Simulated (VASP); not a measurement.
Runs of VASP 6.6.1 on LuCl3. Symmetry: Fm-3m, No. 225, cubic system. The conventional cell has a = 6.236 Å, b = 6.236 Å, c = 6.236 Å, α = 90.00°, β = 90.00°, γ = 90.00°. Lu (site symmetry m-3m) has 8 Cl at 2.70 Å as nearest neighbours. Cl (site symmetry m-3m) is surrounded by 8 Cl at 2.70 Å. Around Cl (site symmetry -43m) lie 4 Lu at 2.70 Å and 4 Cl at 2.70 Å. The cell comes from a database or a generator and needn't be the stable form of this composition.

| cell | gap on the mesh (eV) | pressure (GPa) |
| --- | --- | --- |
| Fm-3m, 15.16 Å³/atom | 1.62 | 27.2 |
| Fm-3m, 19.01 Å³/atom | 2.26 | (a) |
| Fm-3m, 19.06 Å³/atom | 2.26 | 0.1 |
| Fm-3m, 19.44 Å³/atom | 2.29 | (b) |

Alike in all rows: task single point; level PBEsol; potentials or basis VASP PAW PBE potentials, release 64 (Lu, Cl); no spin polarisation; k mesh 8 × 8 × 8; cutoff (eV) 520; smearing gaussian 0.05 eV.

**Question.** Estimate the missing entries.

**Answer.** (a) 0.3; (b) -1.5.

Caveats: spin-orbit coupling is left out, which moves the levels of the heavy elements; the PAW data sets were made with another functional, which shifts forces and pressure a little (some runs); so large a pressure means that the cell lies far from this level's equilibrium, or that cutoff or potentials fall short (some runs); the potentials were made for another functional, which shifts forces and pressure (some runs).

A k mesh can miss the band edges, and the runs leave out spin-orbit coupling on Lu.

Cost: 4 timed runs behind this (PBEsol single point; inputs of 4 atoms) took 38 to 68 s of wall time each, on one MPI rank of Intel Xeon Platinum 8488C (Sapphire Rapids). Launch command: `mpirun -np 1 vasp_std > vasp.out`. The hosts were shared, so the times are rough.
